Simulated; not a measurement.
# ScBi

```
Sc Bi
1.0
     0.00000    3.01538    3.01538
     3.01538    0.00000    3.01538
     3.01538    3.01538    0.00000
Sc Bi
1 1
Cartesian
  0.0000 0.0000 0.0000
  3.0154 3.0154 3.0154
```

Atoms are numbered in the order listed.

The cell was built from the rocksalt type and relaxed in the same program, and has space group Fm-3m; it needn't be a known or the stable phase.

No spin–orbit coupling, which matters for the heavy atoms here.

Levels of theory: DFT, PBE, all-electron LAPW, scalar-relativistic; DFT, PBE, PAW with the program's default frozen-core files, scalar-relativistic.

For LAPW: a Γ-centred 10×10×10 k mesh, Fermi–Dirac smearing of 0.05 eV, basis error target 0.25 meV/atom, no spin polarisation. PAW takes a cutoff of 420 eV at this cell. The runs share mesh, smearing and spin set-up. Values come from LAPW unless marked.

```
Löwdin charges (with 0.06 e of the cell spilling out of the atomic basis, so their sizes and signs hang on that basis) : Sc1 0.71, Bi2 -0.65 e
Pressure at this cell                                                                                                  : 0.00 GPa
Volume per atom                                                                                                        : 27.42 Å³
```

Predict this quantity. Band gap.

none: bands cross the Fermi level, a metal.

Predict this quantity. Density of states at the Fermi level (0.2 eV bin).

0.36 states/eV per cell.

Bader charges (from the PAW run): what does the calculation give?

Sc1 +1.43, Bi2 -1.43 e.

Time and hardware: of two timed runs behind this (inputs of 2 atoms), the shorter took 14 s of wall time and the longer 16 s, on one thread (processor not recorded). Launch command: `dft run input.yaml --threads 1 --pin off --max-ram 2048MiB --backend cpu --events-out ev --progress --plain --runs-dir out`. The program was a development build.
